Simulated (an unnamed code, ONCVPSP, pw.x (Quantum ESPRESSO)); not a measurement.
## From atom to crystal: ONCV potential for Si

```
Element                 : Si
Generator               : ONCVPSP 4.0.1.1 (patched build)
Type                    : optimised norm-conserving Vanderbilt (ONCV)
Functional              : LDA (Perdew-Wang 92)
Relativity              : scalar-relativistic
Frozen core             : [Ne]
Valence charge          : 4
Reference configuration : 3s2 3p2
Partial waves           : 3s: rc 1.95 bohr, ncon 4, nbas 9, qcut 4.1 1/bohr, 2 projectors, debl 3.5 Ha; 3p: rc 2.40 bohr, ncon 4, nbas 7, qcut 3.5 1/bohr, 2 projectors, debl 1.6 Ha; d scattering state at 0.07 Ha: rc 2.15 bohr, ncon 3, nbas 6, qcut 5.3 1/bohr, 3 projectors, debl 1.8 Ha
Local potential         : polynomial inside 1.65 bohr (lpopt 5, dvloc0 3 Ha)
Core correction         : none
```

Crystal test: diamond Si in pw.x 7.5, no spin, 9³ k-points, Fermi–Dirac smearing 0.01 Ry, cutoffs 35/140 Ry. The reference is all-electron LAPW (unnamed code) with the same functional, mesh and smearing; V0 and B0 come from Birch–Murnaghan fits to the pressures at five volumes. Errors are pseudo minus all-electron; Δ is the rms difference of the E(V) curves that follow from these fits, minima aligned, over ±6 % about the mean V0. Mesh and smearing are coarse, so the numbers serve the comparison and aren't converged zero-temperature values; the lattice is a test structure that the element need not adopt.

```
V (Å³/atom)  P all-electron (GPa)  P pseudo (GPa)
     18.709                  5.46            4.77
     19.202                  2.53            1.93
     19.694                 -0.03           -0.56
     20.186                 -2.29           -2.74
     20.679                 -4.26           -4.66
```

All-electron: a0 = 5.400 Å (V0 = 19.69 Å³/atom), B0 = 96.2 GPa.

Pseudopotential: mean pressure error (GPa): -0.53; a0 (Å): 5.390; a0 error (%): -0.18; B0 error (%): -0.7; Δ (meV/atom): 2.3. The largest radius (2.40 bohr) exceeds half the bond length (2.21 bohr), so the spheres overlap, which is one possible source of error among others.

At the middle volume, how do free energy and pressure move when the wave cutoff is lowered (ecutrho kept at four times it)?

```tsv
cutoff (Ry)	shift of F (meV/atom)	shift of P (GPa)
16	+14.8	-0.58
21	+3.5	-0.04
28	+0.5	-0.03
```

The run at the middle volume (35 k-points, 7 iterations) took about 4.8 s on one core of a shared host (Intel(R) Xeon(R) 6975P-C, 192 threads, 756 GiB, load 207).
